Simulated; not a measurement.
CsCl (h-MgO type) (r2SCAN geometry), in the program:

```yaml
crystal:
  lattice:
    - [5.93861, 0.00000, 0.00000]
    - [-2.96930, 5.14298, 0.00000]
    - [0.00000, 0.00000, 6.95421]
  atoms:
    - { symbol: Cs, position: [0.33333, 0.66667, 0.25000] }
    - { symbol: Cs, position: [0.66667, 0.33333, 0.75000] }
    - { symbol: Cl, position: [0.66667, 0.33333, 0.25000] }
    - { symbol: Cl, position: [0.33333, 0.66667, 0.75000] }
```

G0W0@PBE with 1164 empty bands, a screening cutoff of 180 eV and a 6×6×2 mesh (PAW, contour deformation) gives 7.180 eV over the mesh points, from a PBE gap of 4.488 eV; it sums over 1180 bands with 1167 plane waves in the screening and a wave cutoff of 420 eV. The G0W0 figures hold for the stated bands, cutoff and mesh and aren't extrapolated. No spin polarisation and no zero-point or thermal motion; the cell was built from a prototype and may be hypothetical.

(1) Another run gave a Kohn-Sham gap of 4.488 eV and a G0W0 gap of 7.266 eV, summing over 2275 bands with 2005 plane waves in the screening and a wave cutoff of 420 eV. What was changed?

(2) Estimate the gap with potentials of the kind norm-conserving, with them a wave cutoff of 789 eV.

Answers

(1) Empty bands 2259, screening cutoff 260 eV. The counts of bands and plane waves show that both rose or fell; the cutoff follows only within a few eV.

(2) 7.179 eV (-0.001 eV), from a Kohn-Sham gap of 4.487 eV.

Spin-orbit coupling is left out.

Timing: 3 timed runs behind this (inputs of 4 atoms) took 2.3 to 6.9 min of wall time each, on one NVIDIA H100 GPU, with 2 threads of AMD EPYC 7R13 (Zen 3). The hosts were shared with other jobs. The program was a development build.
